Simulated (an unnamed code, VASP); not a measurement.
# GaN (F-43m): VASP beside the unnamed code

One calculation is typed for both programs; each brings its own data sets. How far apart do they land? The cell is taken from a series of runs on this material, whose earlier steps may have relaxed, scaled, displaced or heated it; both programs get it as it stands.

Program: the unnamed code. Level of theory: plane waves, with VASP 6.6.1 beside it; r2SCAN. Results are calculated unless marked as measured.

## 1. Set-up

It takes space group F-43m (No. 216, cubic). The conventional cell has a = 4.498 Å, b = 4.498 Å, c = 4.498 Å, α = 90.00°, β = 90.00°, γ = 90.00°. Ga has 4 N at 1.95 Å nearest. Nearest to N lie 4 Ga at 1.95 Å. Farther neighbours and most contacts between anions are not listed.

As a file:

```
Ga N
1.0
     0.00000    2.24910    2.24910
     2.24910    0.00000    2.24910
     2.24910    2.24910    0.00000
Ga N
1 1
Cartesian
  0.0000 0.0000 0.0000
  1.1245 1.1245 1.1245
```

## 2. VASP: single point, r2SCAN

With cell and atoms fixed, the geometry can't cause a difference; cores, projectors, grids and the points listed under the comparison can.

Lines of VASP's logs that name or quote its potential files are left out.

INCAR reads:

```
SYSTEM = GaN
PREC = Accurate
ENCUT = 580
EDIFF = 1E-06
NELM = 120
ISMEAR = -1
SIGMA = 0.01
LREAL = .FALSE.
ALGO = Normal
METAGGA = R2SCAN
LASPH = .TRUE.
NBANDS = 15
LORBIT = 11
LWAVE = .FALSE.
LCHARG = .FALSE.
ISIF = 2
ISYM = 2
GGA_COMPAT = .FALSE.
EFERMI = MIDGAP
LMIXTAU = .TRUE.
```

POSCAR reads:

```
GaN
1.0
    0.0000000000      2.2490969500      2.2490969500
    2.2490969500      0.0000000000      2.2490969500
    2.2490969500      2.2490969500      0.0000000000
Ga N
1 1
Direct
    0.0000000000      0.0000000000      0.0000000000
    0.2500000000      0.2500000000      0.2500000000
```

KPOINTS reads:

```
Points of the shifted mesh
216
Reciprocal
 0.0833333333  0.0833333333  0.0833333333 1
 0.0833333333  0.0833333333  0.2500000000 1
 0.0833333333  0.0833333333  0.4166666667 1
 0.0833333333  0.0833333333  0.5833333333 1
 0.0833333333  0.0833333333  0.7500000000 1
 0.0833333333  0.0833333333  0.9166666667 1
 0.0833333333  0.2500000000  0.0833333333 1
 0.0833333333  0.2500000000  0.2500000000 1
 0.0833333333  0.2500000000  0.4166666667 1
 0.0833333333  0.2500000000  0.5833333333 1
 0.0833333333  0.2500000000  0.7500000000 1
 0.0833333333  0.2500000000  0.9166666667 1
 0.0833333333  0.4166666667  0.0833333333 1
 0.0833333333  0.4166666667  0.2500000000 1
 0.0833333333  0.4166666667  0.4166666667 1
 0.0833333333  0.4166666667  0.5833333333 1
 0.0833333333  0.4166666667  0.7500000000 1
 0.0833333333  0.4166666667  0.9166666667 1
 0.0833333333  0.5833333333  0.0833333333 1
 0.0833333333  0.5833333333  0.2500000000 1
 0.0833333333  0.5833333333  0.4166666667 1
 0.0833333333  0.5833333333  0.5833333333 1
 0.0833333333  0.5833333333  0.7500000000 1
 0.0833333333  0.5833333333  0.9166666667 1
 0.0833333333  0.7500000000  0.0833333333 1
 0.0833333333  0.7500000000  0.2500000000 1
 0.0833333333  0.7500000000  0.4166666667 1
 0.0833333333  0.7500000000  0.5833333333 1
 0.0833333333  0.7500000000  0.7500000000 1
 0.0833333333  0.7500000000  0.9166666667 1
 0.0833333333  0.9166666667  0.0833333333 1
 0.0833333333  0.9166666667  0.2500000000 1
 0.0833333333  0.9166666667  0.4166666667 1
 0.0833333333  0.9166666667  0.5833333333 1
 0.0833333333  0.9166666667  0.7500000000 1
 0.0833333333  0.9166666667  0.9166666667 1
 0.2500000000  0.0833333333  0.0833333333 1
 0.2500000000  0.0833333333  0.2500000000 1
 0.2500000000  0.0833333333  0.4166666667 1
 0.2500000000  0.0833333333  0.5833333333 1
 0.2500000000  0.0833333333  0.7500000000 1
 0.2500000000  0.0833333333  0.9166666667 1
 0.2500000000  0.2500000000  0.0833333333 1
 0.2500000000  0.2500000000  0.2500000000 1
 0.2500000000  0.2500000000  0.4166666667 1
 0.2500000000  0.2500000000  0.5833333333 1
 0.2500000000  0.2500000000  0.7500000000 1
 0.2500000000  0.2500000000  0.9166666667 1
 0.2500000000  0.4166666667  0.0833333333 1
 0.2500000000  0.4166666667  0.2500000000 1
 0.2500000000  0.4166666667  0.4166666667 1
 0.2500000000  0.4166666667  0.5833333333 1
 0.2500000000  0.4166666667  0.7500000000 1
 0.2500000000  0.4166666667  0.9166666667 1
 0.2500000000  0.5833333333  0.0833333333 1
 0.2500000000  0.5833333333  0.2500000000 1
 0.2500000000  0.5833333333  0.4166666667 1
 0.2500000000  0.5833333333  0.5833333333 1
 0.2500000000  0.5833333333  0.7500000000 1
 0.2500000000  0.5833333333  0.9166666667 1
 0.2500000000  0.7500000000  0.0833333333 1
 0.2500000000  0.7500000000  0.2500000000 1
 0.2500000000  0.7500000000  0.4166666667 1
 0.2500000000  0.7500000000  0.5833333333 1
 0.2500000000  0.7500000000  0.7500000000 1
 0.2500000000  0.7500000000  0.9166666667 1
 0.2500000000  0.9166666667  0.0833333333 1
 0.2500000000  0.9166666667  0.2500000000 1
 0.2500000000  0.9166666667  0.4166666667 1
 0.2500000000  0.9166666667  0.5833333333 1
 0.2500000000  0.9166666667  0.7500000000 1
 0.2500000000  0.9166666667  0.9166666667 1
 0.4166666667  0.0833333333  0.0833333333 1
 0.4166666667  0.0833333333  0.2500000000 1
 0.4166666667  0.0833333333  0.4166666667 1
 0.4166666667  0.0833333333  0.5833333333 1
 0.4166666667  0.0833333333  0.7500000000 1
 0.4166666667  0.0833333333  0.9166666667 1
 0.4166666667  0.2500000000  0.0833333333 1
 0.4166666667  0.2500000000  0.2500000000 1
 0.4166666667  0.2500000000  0.4166666667 1
 0.4166666667  0.2500000000  0.5833333333 1
 0.4166666667  0.2500000000  0.7500000000 1
 0.4166666667  0.2500000000  0.9166666667 1
 0.4166666667  0.4166666667  0.0833333333 1
 0.4166666667  0.4166666667  0.2500000000 1
 0.4166666667  0.4166666667  0.4166666667 1
 0.4166666667  0.4166666667  0.5833333333 1
 0.4166666667  0.4166666667  0.7500000000 1
 0.4166666667  0.4166666667  0.9166666667 1
 0.4166666667  0.5833333333  0.0833333333 1
 0.4166666667  0.5833333333  0.2500000000 1
 0.4166666667  0.5833333333  0.4166666667 1
 0.4166666667  0.5833333333  0.5833333333 1
 0.4166666667  0.5833333333  0.7500000000 1
 0.4166666667  0.5833333333  0.9166666667 1
 0.4166666667  0.7500000000  0.0833333333 1
 0.4166666667  0.7500000000  0.2500000000 1
 0.4166666667  0.7500000000  0.4166666667 1
 0.4166666667  0.7500000000  0.5833333333 1
 0.4166666667  0.7500000000  0.7500000000 1
 0.4166666667  0.7500000000  0.9166666667 1
 0.4166666667  0.9166666667  0.0833333333 1
 0.4166666667  0.9166666667  0.2500000000 1
 0.4166666667  0.9166666667  0.4166666667 1
 0.4166666667  0.9166666667  0.5833333333 1
 0.4166666667  0.9166666667  0.7500000000 1
 0.4166666667  0.9166666667  0.9166666667 1
 0.5833333333  0.0833333333  0.0833333333 1
 0.5833333333  0.0833333333  0.2500000000 1
 0.5833333333  0.0833333333  0.4166666667 1
 0.5833333333  0.0833333333  0.5833333333 1
 0.5833333333  0.0833333333  0.7500000000 1
 0.5833333333  0.0833333333  0.9166666667 1
 0.5833333333  0.2500000000  0.0833333333 1
 0.5833333333  0.2500000000  0.2500000000 1
 0.5833333333  0.2500000000  0.4166666667 1
 0.5833333333  0.2500000000  0.5833333333 1
 0.5833333333  0.2500000000  0.7500000000 1
 0.5833333333  0.2500000000  0.9166666667 1
 0.5833333333  0.4166666667  0.0833333333 1
 0.5833333333  0.4166666667  0.2500000000 1
 0.5833333333  0.4166666667  0.4166666667 1
 0.5833333333  0.4166666667  0.5833333333 1
 0.5833333333  0.4166666667  0.7500000000 1
 0.5833333333  0.4166666667  0.9166666667 1
 0.5833333333  0.5833333333  0.0833333333 1
 0.5833333333  0.5833333333  0.2500000000 1
 0.5833333333  0.5833333333  0.4166666667 1
 0.5833333333  0.5833333333  0.5833333333 1
 0.5833333333  0.5833333333  0.7500000000 1
 0.5833333333  0.5833333333  0.9166666667 1
 0.5833333333  0.7500000000  0.0833333333 1
 0.5833333333  0.7500000000  0.2500000000 1
 0.5833333333  0.7500000000  0.4166666667 1
 0.5833333333  0.7500000000  0.5833333333 1
 0.5833333333  0.7500000000  0.7500000000 1
 0.5833333333  0.7500000000  0.9166666667 1
 0.5833333333  0.9166666667  0.0833333333 1
 0.5833333333  0.9166666667  0.2500000000 1
 0.5833333333  0.9166666667  0.4166666667 1
 0.5833333333  0.9166666667  0.5833333333 1
 0.5833333333  0.9166666667  0.7500000000 1
 0.5833333333  0.9166666667  0.9166666667 1
 0.7500000000  0.0833333333  0.0833333333 1
 0.7500000000  0.0833333333  0.2500000000 1
 0.7500000000  0.0833333333  0.4166666667 1
 0.7500000000  0.0833333333  0.5833333333 1
 0.7500000000  0.0833333333  0.7500000000 1
 0.7500000000  0.0833333333  0.9166666667 1
 0.7500000000  0.2500000000  0.0833333333 1
 0.7500000000  0.2500000000  0.2500000000 1
 0.7500000000  0.2500000000  0.4166666667 1
 0.7500000000  0.2500000000  0.5833333333 1
 0.7500000000  0.2500000000  0.7500000000 1
 0.7500000000  0.2500000000  0.9166666667 1
 0.7500000000  0.4166666667  0.0833333333 1
 0.7500000000  0.4166666667  0.2500000000 1
 0.7500000000  0.4166666667  0.4166666667 1
 0.7500000000  0.4166666667  0.5833333333 1
 0.7500000000  0.4166666667  0.7500000000 1
 0.7500000000  0.4166666667  0.9166666667 1
 0.7500000000  0.5833333333  0.0833333333 1
 0.7500000000  0.5833333333  0.2500000000 1
 0.7500000000  0.5833333333  0.4166666667 1
 0.7500000000  0.5833333333  0.5833333333 1
 0.7500000000  0.5833333333  0.7500000000 1
 0.7500000000  0.5833333333  0.9166666667 1
 0.7500000000  0.7500000000  0.0833333333 1
 0.7500000000  0.7500000000  0.2500000000 1
 0.7500000000  0.7500000000  0.4166666667 1
 0.7500000000  0.7500000000  0.5833333333 1
 0.7500000000  0.7500000000  0.7500000000 1
 0.7500000000  0.7500000000  0.9166666667 1
 0.7500000000  0.9166666667  0.0833333333 1
 0.7500000000  0.9166666667  0.2500000000 1
 0.7500000000  0.9166666667  0.4166666667 1
 0.7500000000  0.9166666667  0.5833333333 1
 0.7500000000  0.9166666667  0.7500000000 1
 0.7500000000  0.9166666667  0.9166666667 1
 0.9166666667  0.0833333333  0.0833333333 1
 0.9166666667  0.0833333333  0.2500000000 1
 0.9166666667  0.0833333333  0.4166666667 1
 0.9166666667  0.0833333333  0.5833333333 1
 0.9166666667  0.0833333333  0.7500000000 1
 0.9166666667  0.0833333333  0.9166666667 1
 0.9166666667  0.2500000000  0.0833333333 1
 0.9166666667  0.2500000000  0.2500000000 1
 0.9166666667  0.2500000000  0.4166666667 1
 0.9166666667  0.2500000000  0.5833333333 1
 0.9166666667  0.2500000000  0.7500000000 1
 0.9166666667  0.2500000000  0.9166666667 1
 0.9166666667  0.4166666667  0.0833333333 1
 0.9166666667  0.4166666667  0.2500000000 1
 0.9166666667  0.4166666667  0.4166666667 1
 0.9166666667  0.4166666667  0.5833333333 1
 0.9166666667  0.4166666667  0.7500000000 1
 0.9166666667  0.4166666667  0.9166666667 1
 0.9166666667  0.5833333333  0.0833333333 1
 0.9166666667  0.5833333333  0.2500000000 1
 0.9166666667  0.5833333333  0.4166666667 1
 0.9166666667  0.5833333333  0.5833333333 1
 0.9166666667  0.5833333333  0.7500000000 1
 0.9166666667  0.5833333333  0.9166666667 1
 0.9166666667  0.7500000000  0.0833333333 1
 0.9166666667  0.7500000000  0.2500000000 1
 0.9166666667  0.7500000000  0.4166666667 1
 0.9166666667  0.7500000000  0.5833333333 1
 0.9166666667  0.7500000000  0.7500000000 1
 0.9166666667  0.7500000000  0.9166666667 1
 0.9166666667  0.9166666667  0.0833333333 1
 0.9166666667  0.9166666667  0.2500000000 1
 0.9166666667  0.9166666667  0.4166666667 1
 0.9166666667  0.9166666667  0.5833333333 1
 0.9166666667  0.9166666667  0.7500000000 1
 0.9166666667  0.9166666667  0.9166666667 1
```

Potentials, in the order of the species: Ga_d and N (PBE family, release 64).

On the command line:

```
$ mpirun -np 1 vasp_std
```

Numbers of over 12 decimals in the logs are rounded to 6 here.

What it wrote:

```text
[banner, memory and clock lines left out]
running    1 mpi-ranks, on    1 nodes
 distrk:  each k-point on    1 cores,    1 groups
 distr:  one band on    1 cores,    1 groups

 POSCAR found type information on POSCAR GaN
 POSCAR found :  2 types and       2 ions
|                                                                             |
|               ----> ADVICE to this user running VASP <----                  |
|                                                                             |
|     You enforced a specific xc type in the INCAR file but a different       |
|     [... a line on the potential file left out ...]
|     I HOPE YOU KNOW WHAT YOU ARE DOING!                                     |
|                                                                             |

 LDA part: xc-table for (None), standard interpolation
 POSCAR, INCAR and KPOINTS ok, starting setup
 FFT: planning ... GRIDC
 FFT: planning ... GRID_SOFT
 FFT: planning ... GRID
 WAVECAR not read
 entering main loop
       N       E                     dE             d eps       ncg     rms          rms(c)
DAV:   1     0.792869879893E+02    0.79287E+02   -0.10280E+04  7139   0.235E+03
DAV:   2    -0.196967657495E+02   -0.98984E+02   -0.92249E+02  7355   0.370E+02
DAV:   3    -0.267239959589E+02   -0.70272E+01   -0.69906E+01  7369   0.842E+01
DAV:   4    -0.268187478361E+02   -0.94752E-01   -0.94728E-01  8177   0.105E+01
DAV:   5    -0.268199795511E+02   -0.12317E-02   -0.12317E-02  7695   0.108E+00    0.720E+00
DAV:   6    -0.215501851179E+02    0.52698E+01   -0.35629E+00  9692   0.456E+01    0.267E+00
DAV:   7    -0.219635857819E+02   -0.41340E+00   -0.67343E-01  8187   0.977E+00    0.181E+00
DAV:   8    -0.217654960956E+02    0.19809E+00   -0.32980E-01  7448   0.692E+00    0.140E+00
DAV:   9    -0.218146055133E+02   -0.49109E-01   -0.17437E-01  6494   0.503E+00    0.684E-01
DAV:  10    -0.218968298232E+02   -0.82224E-01   -0.52065E-02  6522   0.332E+00    0.311E-01
DAV:  11    -0.219033516673E+02   -0.65218E-02   -0.16505E-03  8713   0.462E-01    0.292E-01
DAV:  12    -0.219022928744E+02    0.10588E-02   -0.86163E-05  6690   0.112E-01    0.257E-01
DAV:  13    -0.218974738878E+02    0.48190E-02   -0.30465E-03  7512   0.623E-01    0.214E-01
DAV:  14    -0.218974915759E+02   -0.17688E-04   -0.22325E-04  7754   0.174E-01    0.170E-01
DAV:  15    -0.218975009788E+02   -0.94029E-05   -0.59925E-06  8223   0.228E-02    0.162E-01
DAV:  16    -0.218975404512E+02   -0.39472E-04   -0.35975E-05  6978   0.849E-02    0.249E-02
DAV:  17    -0.218975335780E+02    0.68732E-05   -0.11420E-05  8309   0.787E-02    0.159E-02
DAV:  18    -0.218975384052E+02   -0.48272E-05   -0.27387E-06  7272   0.226E-02    0.911E-03
DAV:  19    -0.218975386139E+02   -0.20874E-06   -0.24808E-06  6691   0.217E-02
   1 F= -.21897539E+02 E0= -.21897539E+02  d E =0.000000E+00
```

Parts of OUTCAR (step 2):

```text
ion  position               nearest neighbor table
   1  0.000  0.000  0.000-   2 1.95   2 1.95   2 1.95   2 1.95
   2  0.250  0.250  0.250-   1 1.95   1 1.95   1 1.95   1 1.95

  LATTYP: Found a face centered cubic cell.
 ALAT       =     4.4981939000

 Subroutine GETGRP returns: Found 24 space group operations
 (whereof 24 operations were pure point group operations)

The static configuration has the point symmetry T_d .

   k-points           NKPTS =    216   k-points in BZ     NKDIM =    216   number of bands    NBANDS=     15

   dimension x,y,z NGX =    28 NGY =   28 NGZ =   28
   dimension x,y,z NGXF=    56 NGYF=   56 NGZF=   56

   ENCUT  =  580.0 eV  42.63 Ry    6.53 a.u.   6.25  6.25  6.25*2*pi/ulx,y,z

   NELECT =      18.0000    total number of electrons

 k-points in reciprocal lattice and weights: Points of the shifted mesh
   0.08333333  0.08333333  0.08333333       0.005
   0.08333333  0.08333333  0.25000000       0.005
   0.08333333  0.08333333  0.41666667       0.005
   0.08333333  0.08333333  0.58333333       0.005
   0.08333333  0.08333333  0.75000000       0.005
   0.08333333  0.08333333  0.91666667       0.005
   0.08333333  0.25000000  0.08333333       0.005
   0.08333333  0.25000000  0.25000000       0.005
   0.08333333  0.25000000  0.41666667       0.005
[...]
0.91666667  0.91666667  0.75000000       0.005
   0.91666667  0.91666667  0.91666667       0.005

 average (electrostatic) potential at core
       1 -68.2459       2 -64.9224

 E-fermi :   6.4449

 k-point     1 :       0.0833    0.0833    0.0833
  band No.  band energies     occupation
    ...
      5      -8.3996      2.00000
      6      -8.3996      2.00000
      7       4.2636      2.00000
      8       5.0024      2.00000
      9       5.0024      2.00000
     10       7.8873      0.00000
     11      15.7547      0.00000
     12      16.2466      0.00000
     13      16.2466      0.00000
     14      23.6696      0.00000
    ...

 k-point     2 :       0.0833    0.0833    0.2500
  band No.  band energies     occupation
    ...
      5      -8.4125      2.00000
      6      -8.3769      2.00000
      7       2.1332      2.00000
      8       4.1700      2.00000
      9       4.8269      2.00000
     10       9.4886      0.00000
     11      14.7600      0.00000
     12      16.3553      0.00000
     13      16.6189      0.00000
     14      21.5440      0.00000
    ...

 k-point     3 :       0.0833    0.0833    0.4167
  band No.  band energies     occupation
    ...
      5      -8.3747      2.00000
      6      -7.7760      2.00000
      7      -0.8005      2.00000
      8       3.6354      2.00000
      9       4.2879      2.00000
     10      10.5932      0.00000
     11      14.2061      0.00000
     12      16.0719      0.00000
     13      16.4796      0.00000
     14      22.2747      0.00000
    ...

  Total        0.1633894      0.1633894      0.1633894     -0.0000000     -0.0000000     -0.0000000
  in kB       11.5048246     11.5048246     11.5048246     -0.0000000     -0.0000000     -0.0000000
  external PRESSURE =      11.5048246 kB  Pullay stress =       0.0000000 kB

  energy-cutoff  :      580.00
  volume of cell :       22.75
      direct lattice vectors                 reciprocal lattice vectors
     0.000000000  2.249096950  2.249096950    -0.222311448  0.222311448  0.222311448
     2.249096950  0.000000000  2.249096950     0.222311448 -0.222311448  0.222311448
     2.249096950  2.249096950  0.000000000     0.222311448  0.222311448 -0.222311448

 POSITION                                       TOTAL-FORCE (eV/Angst)
 -----------------------------------------------------------------------------------
      0.00000      0.00000      0.00000         0.000000      0.000000      0.000000
      1.12455      1.12455      1.12455        -0.000000     -0.000000     -0.000000
 -----------------------------------------------------------------------------------
    total drift:                               -0.000002     -0.000002     -0.000001

  FREE ENERGIE OF THE ION-ELECTRON SYSTEM (eV)
  ---------------------------------------------------
  free  energy   TOTEN  =       -21.8975386139 eV

  energy  without entropy=      -21.8975386139  energy(sigma->0) =      -21.89753861

 total charge
# of ion       s       p       d       tot
------------------------------------------
    1        0.758   0.885  10.193  11.836
    2        1.230   2.547   0.000   3.777
--------------------------------------------------
tot          1.988   3.432  10.193  15.613

[... 3 further parts left out ...]
```

The run ends at a pressure of 1.15 GPa.

(Continued in part 2 of 2.)

[Lines on the potential files, build, host, timing and source positions are cut from VASP's logs without a mark.]

[Logs are printed without paths, hosts, clocks, repeated set-up lines and the standing remarks that a program may print on its own settings, such as how far it seeks lower states.]

[Hosts, paths, dates, database ids (printed as entryN), source tags and the programs' standing remarks are cut or masked in the printed files.]

[VASP runs that did not converge can be left out without a line of their own.]
